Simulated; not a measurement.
The elements of this relaxed trial crystal are hidden behind letters.

```
lattice vectors (Å)
   4.3997    0.0000    0.0000
  -2.1998    3.8102    0.0000
   0.0000    0.0000   10.7747
fractional positions
X 0.6667 0.3333 0.3332
X 0.3333 0.6667 0.6672
Z 0.0000 0.0000 0.9998
Q 0.6667 0.3333 0.0831
Q 0.3333 0.6667 0.4166
Q 0.0000 0.0000 0.7501
```

Computed with DFT PBE, scalar-relativistic, plane waves, PAW. The final run on the 6-atom cell used 420 eV, a Γ-centred 12×12×4 mesh, 0.02 eV smearing and no spin polarisation.

| Property | Result |
| --- | --- |
| Space group | P3m1 (No. 156) |
| Conventional cell | a = 4.400 Å, c = 10.775 Å |
| Volume per atom | 30.10 Å³ |
| Density | 4.50 g/cm³ |
| Formation energy | −0.169 eV/atom |
| Gap on the 12×12×4 mesh of the 6-atom cell | 0.39 eV |

Energies are uncorrected and count from the elements' standard states at the same level.

Q: X is a p-block element of period 3, Z is a p-block element of period 4 and Q is a p-block element of period 5. Which elements are they?

A: X = Al, Z = Ga, Q = Sb, so the formula is Al2GaSb3. Density times volume gives a mean mass of 4.50 × 30.10/1.6605 = 81.6 u per atom, and this set has 81.5 u. Al on its first site is surrounded by 4 Sb at 2.69 Å; Ga has 4 Sb at 2.69 Å; Sb on its first site is surrounded by 3 Ga at 2.69 Å and 1 Al at 2.69 Å; 3 more sites not described. Other sets within the hints have nearly the same mass, so mass alone doesn't settle it; this one was computed.

These runs have no spin–orbit coupling, which can matter for Sb. Kohn–Sham gaps at this level usually fall short of measured ones. The missing spin–orbit coupling can work the other way here. A structure relaxed within its symmetry needn't be a true minimum.

Wall-clock times with 6 atoms in the input, where recorded: PBE single point, 3.4 s; PBE cell relaxation (2 runs), 29 to 91 s each. They ran on one thread of Intel Xeon 6975P-C (Granite Rapids). Launch command: `dft run input.yaml --threads 1 --pin off --max-ram 2560MiB --backend cpu --events-out ev --progress --plain --runs-dir out`. Each time covers all that its run computed. The hosts were shared, so the times are rough. The program was a development build.
